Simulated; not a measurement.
SnSSe (Janus 1T monolayer) from LDA to hybrids

All numbers come from an electronic-structure code. (Calculated; non-magnetic; the phase may be known or hypothetical.)

Structure: a free-standing Janus 1T monolayer of SnSSe, at its r2SCAN minimum. In-plane lattice: a = 3.754 Å, b = 3.754 Å, γ = 120.0°; thickness between the outer nuclei 3.03 Å. Sn is surrounded by 3 S at 2.60 Å and 3 Se at 2.69 Å; S is surrounded by 3 Sn at 2.60 Å; Se is surrounded by 3 Sn at 2.69 Å.

```
Sn S Se
1.0
     3.75362    0.00000    0.00000
    -1.87681    3.25073    0.00000
     0.00000    0.00000   29.87648
Sn S Se
1 1 1
Direct
  0.00000 0.00000 0.30294
  0.33333 0.66667 0.35117
  0.66667 0.33333 0.24961
```
The sheet repeats along a and b alone.

Relaxed lattice by functional, symmetry kept:

| functional | k mesh | a (Å) | thickness (Å) |
| --- | --- | --- | --- |
| PBE | 12×12×1 | 3.785 | 3.07 |
| r2SCAN | 12×12×1 | 3.754 | 3.03 |
| PBEsol | 12×12×1 | 3.725 | 3.06 |

On this one geometry the levels give:
```tsv
level	k mesh	gap (eV)	kind	edges	least direct gap (eV)
LDA	12×12×1	0.89	indirect	Γ–M (0.10) → M	1.29
PBE	12×12×1	1.04	indirect	Γ–M (0.10) → M	1.44
PBE+SOC	12×12×1	0.91	indirect	Γ → M	1.43
r2SCAN	12×12×1	1.34	indirect	Γ–M (0.10) → M	1.74
HSE06	6×6×1	1.75	indirect	Γ–M (0.10) → M	2.19
PBE0	6×6×1	2.43	indirect	Γ–M (0.10) → M	2.88
```
PBE, PBE+SOC: smearing of 0.02 eV; the others have fixed occupations.
Wave cutoffs: 420 eV, 500 eV (r2SCAN).
Points off the special ones are mesh points or PBE's searched band edges, reused at the other levels.

HSE06 gives an indirect gap of 1.75 eV, from Γ–M (0.10 of the way from Γ) to M; the least direct gap is 2.19 eV at M. Spin-orbit coupling changes the PBE gap by -0.13 eV, to 0.91 eV.

r2SCAN covers 42 % of the step from PBE to HSE06. For gaps to 0.1 eV, spin-orbit coupling (up to 0.13 eV here) has to be included. Among these functionals the gap stays indirect.

Only the levels marked +SOC include spin-orbit coupling.

The meshes of the hybrids are coarse, so their gaps aren't converged to the digits shown.
